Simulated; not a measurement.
**Equation of state of thallium, diamond**

These are results of an electronic-structure code, DFT, PBEsol, plane waves (420 eV) with PAW, scalar-relativistic, not measurements. (PAW data from PBE, frozen cores regenerated.)

The cell is scaled uniformly from the relaxed one, with fractional coordinates and shape fixed. Energies are extrapolated to zero smearing, pressures are those at the given smearing. Magnetic state: spin not included.

```tsv
V (Å³/atom)	E − E₀ (meV/atom)	P (GPa)
35.846	45.5	3.46
37.476	18.4	2.03
39.105	4.1	0.90
40.735	0.0	0.02
42.364	3.7	-0.66
43.993	13.6	-1.19
45.623	28.3	-1.60
```

(1) Fit a third-order Birch-Murnaghan equation.

Answers

(1) V₀ = 40.71 Å³/atom, B₀ = 19.3 GPa, B₀′ = 5.1.

Run times: 7 timed runs behind this (PBEsol equation of state) needed 1.5 to 3.1 s of wall time each (median 1.7 s), on 2 threads of Arm Neoverse V1. Shared hosts; development build.
